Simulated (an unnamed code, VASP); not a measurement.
## Two plane-wave programs on Sn3O

```
CELL_PARAMETERS angstrom
0.00000 3.50463 3.50463
3.50463 0.00000 3.50463
3.50463 3.50463 0.00000
ATOMIC_POSITIONS crystal
Sn 0.50000 0.50000 0.50000
Sn 0.25000 0.25000 0.25000
Sn 0.75000 0.75000 0.75000
O 0.00000 0.00000 0.00000
```

Alike in both runs: functional PBE; k mesh 4 × 4 × 4; occupations gaussian, width 0.1 eV; no spin polarisation.

The unnamed code relaxed the structure, and its values are those at the end. VASP's run is a single point on that final structure, the one shown.

|  | VASP | unnamed code |
| --- | --- | --- |
| version | VASP 6.6.1 | unnamed code |
| potentials or method | VASP PAW PBE potentials, release 64 (Sn_d, O) | scalar-relativistic, plane waves, PAW |
| plane-wave cutoff (eV) | 520 | 420 |
| valence electrons in the cell | 48 | 48 |

The unnamed code gave:

```
gap on the k mesh at the Fermi level (eV) : none
pressure (GPa)                            : -0.1
```

Problem. What did VASP give for the same quantities?

Solution. gap on the k mesh at the Fermi level (eV): none; pressure (GPa): -0.2.

A gap of «none» marks a metal or a gap that the smearing closes. With one functional, cell and mesh, what is left measures potentials, basis and numerics.

Caveats: the k mesh is coarse (spacing up to 0.39 Å⁻¹), so the values aren't converged.
